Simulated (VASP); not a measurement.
# SnSe (Fm-3m) in VASP: notebook

The runs below take SnSe through relaxation of cell and atoms, with PBEsol.

Program: VASP 6.6.1. These are calculated values, not measurements. Logs are shortened: lines on timing, memory, paths and dates and some standing lists are left out, and cuts for length are marked.

### 1 The structure

It takes space group Fm-3m (No. 225, cubic). The conventional cell has a = 6.020 Å, b = 6.020 Å, c = 6.020 Å, α = 90.00°, β = 90.00°, γ = 90.00°. Around Sn (site symmetry m-3m) lie 6 Se at 3.01 Å. Se (site symmetry m-3m) has 6 Sn at 3.01 Å as nearest neighbours.

The cell was built by a generator and needn't be a form met in nature.

### 2 Relaxation of cell and atoms, PBEsol

INCAR reads:

```
PREC = Accurate
ENCUT = 600
EDIFF = 1E-6
ISMEAR = 0
SIGMA = 0.03
LREAL = F
LASPH = T
NELM = 80
ALGO = Normal
ISIF = 3
LWAVE = F
LCHARG = F
GGA = PS
IBRION = 2
NSW = 90
EDIFFG = -0.01
```

KPOINTS reads:

```
regular mesh
0
Gamma
  10 10 10
```

POSCAR reads:

```
SnSe
1.0
    0.0000000000      3.0100000000      3.0100000000
    3.0100000000      0.0000000000      3.0100000000
    3.0100000000      3.0100000000      0.0000000000
Sn Se
1 1
Direct
    0.0000000000      0.0000000000      0.0000000000
    0.5000000000      0.5000000000      0.5000000000
```

Potentials or basis: VASP PAW PBE potentials, release 64 (Sn_d, Se).

Command:

```console
$ cat potpaw_PBE.64/Sn_d/POTCAR potpaw_PBE.64/Se/POTCAR > POTCAR
$ mpirun -np 1 vasp_std > vasp.out
```

OUTCAR:

```text
PREC = Accurate
   ENCUT = 600
   EDIFF = 1E-6
   ISMEAR = 0
   LREAL = F
   LASPH = T
   NELM = 80
   ISIF = 3
   GGA = PS
   IBRION = 2
   NSW = 90
   EDIFFG = -0.01

 ion  position               nearest neighbor table
   1  0.000  0.000  0.000-   2 3.01   2 3.01   2 3.01   2 3.01   2 3.01   2 3.01
   2  0.500  0.500  0.500-   1 3.01   1 3.01   1 3.01   1 3.01   1 3.01   1 3.01

  LATTYP: Found a face centered cubic cell.
 ALAT       =     6.0200000000

  Lattice vectors:

 A1 = (   0.0000000000,   3.0100000000,   3.0100000000)
 A2 = (   3.0100000000,   0.0000000000,   3.0100000000)
 A3 = (   3.0100000000,   3.0100000000,   0.0000000000)

Analysis of symmetry for initial positions (statically):
=====================================================================
 Subroutine PRICEL returns:
 Original cell was already a primitive cell.

 Routine SETGRP: Setting up the symmetry group for a
 face centered cubic supercell.

 Subroutine GETGRP returns: Found 48 space group operations
 (whereof 48 operations were pure point group operations)
 out of a pool of 48 trial point group operations.

The static configuration has the point symmetry O_h .

Analysis of symmetry for dynamics (positions and initial velocities):
=====================================================================
 Subroutine PRICEL returns:
 Original cell was already a primitive cell.

 Routine SETGRP: Setting up the symmetry group for a
 face centered cubic supercell.

 Subroutine GETGRP returns: Found 48 space group operations
 (whereof 48 operations were pure point group operations)
 out of a pool of 48 trial point group operations.

The dynamic configuration has the point symmetry O_h .

 Subroutine INISYM returns: Found 48 space group operations
 (whereof 48 operations are pure point group operations),
 and found     1 'primitive' translations

----------------------------------------------------------------------------------------

                                     Primitive cell

  volume of cell :      54.5418

  direct lattice vectors                    reciprocal lattice vectors
     0.000000000  3.010000000  3.010000000    -0.166112957  0.166112957  0.166112957
     3.010000000  0.000000000  3.010000000     0.166112957 -0.166112957  0.166112957
     3.010000000  3.010000000  0.000000000     0.166112957  0.166112957 -0.166112957

  length of vectors
     4.256782823  4.256782823  4.256782823     0.287716081  0.287716081  0.287716081

  position of ions in fractional coordinates (direct lattice)
     0.000000000  0.000000000  0.000000000
     0.500000000  0.500000000  0.500000000

  ion indices of the primitive-cell ions
   primitive index   ion index
                 1           1
                 2           2

----------------------------------------------------------------------------------------

 KPOINTS: regular mesh

Automatic generation of k-mesh.
 Grid dimensions read from file:
 generate k-points for:   10   10   10

 Generating k-lattice:

  Cartesian coordinates                     Fractional coordinates (reciprocal lattice)
    -0.016611296  0.016611296  0.016611296     0.100000000  0.000000000  0.000000000
     0.016611296 -0.016611296  0.016611296     0.000000000  0.100000000  0.000000000
     0.016611296  0.016611296 -0.016611296     0.000000000  0.000000000  0.100000000

  Length of vectors
     0.028771608  0.028771608  0.028771608

  Shift w.r.t. Gamma in fractional coordinates (k-lattice)
     0.000000000  0.000000000  0.000000000

 Subroutine IBZKPT returns following result:
 ===========================================

 Found     47 irreducible k-points:

 Following reciprocal coordinates:
            Coordinates               Weight
  0.000000  0.000000  0.000000      1.000000
  0.100000  0.000000  0.000000      8.000000
  0.200000  0.000000  0.000000      8.000000
  0.300000  0.000000  0.000000      8.000000
  0.400000  0.000000  0.000000      8.000000
  0.500000  0.000000  0.000000      4.000000
[... 16 lines left out ...]
  0.300000  0.300000  0.000000      6.000000
  0.400000  0.300000  0.000000     24.000000
 [... further k-points ...]
   k-points           NKPTS =     47   k-points in BZ     NKDIM =     47   number of bands    NBANDS=     14
   number of dos      NEDOS =    301   number of ions     NIONS =      2
   total plane-waves  NPLWV =  46656
   dimension x,y,z NGX =    36 NGY =   36 NGZ =   36
   dimension x,y,z NGXF=    72 NGYF=   72 NGZF=   72
   ions per type =               1   1
   NGX,Y,Z   is equivalent  to a cutoff of  14.06, 14.06, 14.06 a.u.
   NGXF,Y,Z  is equivalent  to a cutoff of  28.12, 28.12, 28.12 a.u.
 SYSTEM =  unknown system
   PREC   = accura    normal or accurate (medium, high low for compatibility)
   ISTART =      0    job   : 0-new  1-cont  2-samecut
   ICHARG =      2    charge: 1-file 2-atom 10-const
   ISPIN  =      1    spin polarized calculation?
   LNONCOLLINEAR =      F non collinear calculations
   LSORBIT =      F    spin-orbit coupling
   LASPH  =      T    aspherical Exc in radial PAW
   ENCUT  =  600.0 eV  44.10 Ry    6.64 a.u.   8.50  8.50  8.50*2*pi/ulx,y,z
   NELM   =     80;   NELMIN=  2; NELMDL= -5     # of ELM steps
   EDIFF  = 0.1E-05   stopping-criterion for ELM
   LREAL  =      F    real-space projection
   EDIFFG = -.1E-01   stopping-criterion for IOM
   NSW    =     90    number of steps for IOM
   IBRION =      2    ionic relax: 0-MD 1-quasi-New 2-CG
   NFREE  =      1    steps in history (QN), initial steepest desc. (CG)
   ISIF   =      3    stress and relaxation
   ISYM   =      2    0-nonsym 1-usesym 2-fastsym
   POTIM  = 0.5000    time-step for ionic-motion
   TEBEG  =    0.0;   TEEND  =   0.0 temperature during run
   PSTRESS=    0.0 pullay stress
   NELECT =      20.0000    total number of electrons
   NUPDOWN=      -1.0000    fix difference up-down
   EMIN   =  10.00;   EMAX   =-10.00  energy-range for DOS
   EFERMI =   0.00;   METHOD = LEGACY
   ISMEAR =     0;   SIGMA  =   0.03  broadening in eV -4-tet -1-fermi 0-gaus
   EFERMI_NEDOS =   21; number of points for ismear=-14 and -15
   IALGO  =     38    algorithm
   IMIX   =      4    mixing-type and parameters
     AMIX     =   0.40;   BMIX     =  1.00
     AMIX_MAG =   1.60;   BMIX_MAG =  1.00
  volume/ion in A,a.u.               =      27.27       184.03
  Fermi-wavevector in a.u.,A,eV,Ry     =   1.171768  2.214321 18.681350  1.373040
  Thomas-Fermi vector in A             =   2.308207
   LORBIT       =      0    0 simple, 1 ext, 2 COOP (PROOUT), +10 PAW based schemes
   GGA     = PS    functional components
   LHFCALC =     F    Hartree Fock is set to
   AEXX    =    0.0000 exact exchange contribution
   IVDW    =     0    specifies the selected vdW correction
   LEPSILON=     F    determine dielectric tensor
   LRPA    =     F    only Hartree local field effects (RPA)
 conjugate gradient relaxation of ions
 non-spin polarized calculation
 Gauss-broadening in eV      SIGMA  =   0.03
  energy-cutoff  :      600.00
  volume of cell :       54.54
 maximum number of plane-waves:      1849
 NGX is ok and might be reduce to    36
   NGX = 17   NGY = 17   NGZ = 17

--------------------------------------- Ionic step        1  -------------------------------------------

 number of electron      19.9999999 magnetization

 Free energy of the ion-electron system (eV)
  ---------------------------------------------------
  ext. energy  EPLUGINS =         0.00000000
  ---------------------------------------------------
  free energy    TOTEN  =        -8.96769088 eV

  energy without entropy =       -8.96769088  energy(sigma->0) =       -8.96769088

------------------------ aborting loop because EDIFF is reached ----------------------------------------

  FORCE on cell =-STRESS in cart. coord.  units (eV):
  Direction    XX          YY          ZZ          XY          YZ          ZX
  --------------------------------------------------------------------------------------
  -------------------------------------------------------------------------------------
  Total       -0.6101205     -0.6101205     -0.6101205     -0.0000000      0.0000000     -0.0000000
  in kB      -17.9224213    -17.9224213    -17.9224213     -0.0000000      0.0000000     -0.0000000
  external PRESSURE =     -17.9224213 kB  Pullay stress =       0.0000000 kB
[... 57 lines left out ...]
  energy  without entropy=       -8.9772536281  energy(sigma->0) =       -8.97725363

--------------------------------------- Ionic step        3  -------------------------------------------

 number of electron      19.9999998 magnetization

 Free energy of the ion-electron system (eV)
  ---------------------------------------------------
  ext. energy  EPLUGINS =         0.00000000
  ---------------------------------------------------
  free energy    TOTEN  =        -8.97822035 eV

  energy without entropy =       -8.97822035  energy(sigma->0) =       -8.97822035

 E-fermi :   5.9545     XC(G=0):  -9.9297

 val. band max:        5.7924257456   @ k =  -0.2000   0.2000   0.0000
 cond. band min:       6.2696327097   @ k =  -0.4000   0.1000   0.0000
 fundamental gap:      0.4772069640
 Fermi energy:         5.9544504973

 k-point     1 :       0.0000    0.0000    0.0000
  band No.  band energies     occupation
      1     -15.6498      2.00000
      2     -15.6498      2.00000
      3     -15.6491      2.00000
      4     -15.6491      2.00000
      5     -15.6491      2.00000
      6      -8.2843      2.00000
      7       0.8337      2.00000
      8       3.5497      2.00000
      9       3.5497      2.00000
     10       3.5497      2.00000
     11      10.2426      0.00000
     12      10.2426      0.00000
     13      10.2426      0.00000
     14      11.5913      0.00000
[... 375 lines left out ...]
 k-point    24 :       0.4000    0.3000    0.0000
  band No.  band energies     occupation
      1     -15.6744      2.00000
      2     -15.6541      2.00000
      3     -15.6442      2.00000
      4     -15.6333      2.00000
      5     -15.6324      2.00000
      6      -7.2666      2.00000
      7      -1.0539      2.00000
      8       1.8962      2.00000
      9       2.3662      2.00000
     10       2.7633      2.00000
     11       9.1181      0.00000
     12       9.7677      0.00000
     13      10.4419      0.00000
     14      10.8464      0.00000

 [... further k-points ...]
[... 5 lines left out ...]
  --------------------------------------------------------------------------------------
  -------------------------------------------------------------------------------------
  Total        0.0025714      0.0025714      0.0025714      0.0000000      0.0000000      0.0000000
  in kB        0.0781661      0.0781661      0.0781661      0.0000000      0.0000000      0.0000000
  external PRESSURE =       0.0781661 kB  Pullay stress =       0.0000000 kB
[... 17 lines left out ...]
  FREE ENERGIE OF THE ION-ELECTRON SYSTEM (eV)
  ---------------------------------------------------
  free  energy   TOTEN  =        -8.9782203493 eV

  energy  without entropy=       -8.9782203493  energy(sigma->0) =       -8.97822035

 reached required accuracy - stopping structural energy minimisation
```

Wall time 80 s (1 thread of Intel Xeon Platinum 8259CL at 2.50GHz (Skylake/Cascade Lake), shared host); peak memory 0.24 GiB.

Results:

```yaml
Free_energy: -8.9782 eV
Relaxed_volume: 26.35 Å³/atom
Relaxed_cell: a = 4.208 Å, b = 4.208 Å, c = 4.208 Å, α = 60.00°, β = 60.00°, γ = 60.00°
Space_group_after_relaxing_to_0.05_Å: Fm-3m (No. 225)
Energy_gained_by_relaxing: 5.3 meV/atom
Ionic_steps: 3
Pressure_after_relaxing: 0.0 GPa
Band_gap_on_the_k_mesh: 0.48 eV, indirect (least direct gap 0.58 eV)
```

Step by step:
```tsv
step	energy change (eV)	largest force (eV/Å)	pressure (GPa)	volume (Å³)
1	0.0000	0.0000	-1.79	54.54
2	-0.0096	0.0000	0.58	52.17
3	-0.0105	0.0000	0.01	52.71
```

Final structure:
```xyz
2
Lattice="0.0000 2.9758 2.9758 2.9758 0.0000 2.9758 2.9758 2.9758 0.0000" Properties=species:S:1:pos:R:3 pbc="T T T"
Sn    0.0000    0.0000    0.0000
Se    2.9758    2.9758    2.9758
```

Caveat: the PAW data sets were made with another functional, which shifts forces and pressure a little; spin-orbit coupling is left out, which moves the levels of the heavy elements. A k mesh can miss the band edges.

### 3 Relaxation of cell and atoms, PBEsol

This run uses another cell than the first one, of 26.35 Å³/atom, 0.966 times its volume.

INCAR: that of step 2 with these lines changed.

```diff
@@ -2,3 +2,3 @@
 ENCUT = 600
-EDIFF = 1E-6
+EDIFF = 1E-7
 ISMEAR = 0
@@ -15,2 +15,2 @@
 NSW = 90
-EDIFFG = -0.01
+EDIFFG = -0.005
```

KPOINTS is that of step 2.

POSCAR reads:

```
SnSe                                    
1.0
   -0.0000000000      2.9758393126      2.9758393126
    2.9758393126      0.0000000000      2.9758393126
    2.9758393126      2.9758393126     -0.0000000000
  Sn              Se            
     1     1
Direct
     0.0000000000000000    0.0000000000000000    0.0000000000000000
     0.5000000000000000    0.5000000000000000    0.5000000000000000
```

Potentials or basis: VASP PAW PBE potentials, release 64 (Sn_d, Se).

Command:

```console
$ cat potpaw_PBE.64/Sn_d/POTCAR potpaw_PBE.64/Se/POTCAR > POTCAR
$ mpirun -np 1 vasp_std > vasp.out
```

It took 71 s on 1 thread of Intel Xeon Platinum 8259CL at 2.50GHz (Skylake/Cascade Lake), shared host; peak memory 0.22 GiB.

Results (log left out):

```
Free energy             : -8.9781 eV
Pressure after relaxing : 0.0 GPa
Band gap on the k mesh  : 0.48 eV, indirect (least direct gap 0.58 eV)
```

Final structure:
```yaml
crystal:
  lattice:
    - [0.00000, 2.97584, 2.97584]
    - [2.97584, 0.00000, 2.97584]
    - [2.97584, 2.97584, 0.00000]
  atoms:
    - { symbol: Sn, position: [0.00000, 0.00000, 0.00000] }
    - { symbol: Se, position: [0.50000, 0.50000, 0.50000] }
```

Levels at points of the mesh, in eV from the valence-band top:
```csv
k point,band 8,band 9,band 10,band 11,band 12,band 13
"(0.00, 0.00, 0.00)",-2.24,-2.24,-2.24,4.45,4.45,4.45
"(0.50, 0.00, 0.00)",-1.99,-1.99,-0.07,0.73,1.23,1.23
"(0.50, 0.50, 0.00)",-5.71,-3.77,-3.77,2.84,5.55,5.55
```

Caveat: the relaxation stopped at its first step, so nothing moved; the PAW data sets were made with another functional, which shifts forces and pressure a little; spin-orbit coupling is left out, which moves the levels of the heavy elements.
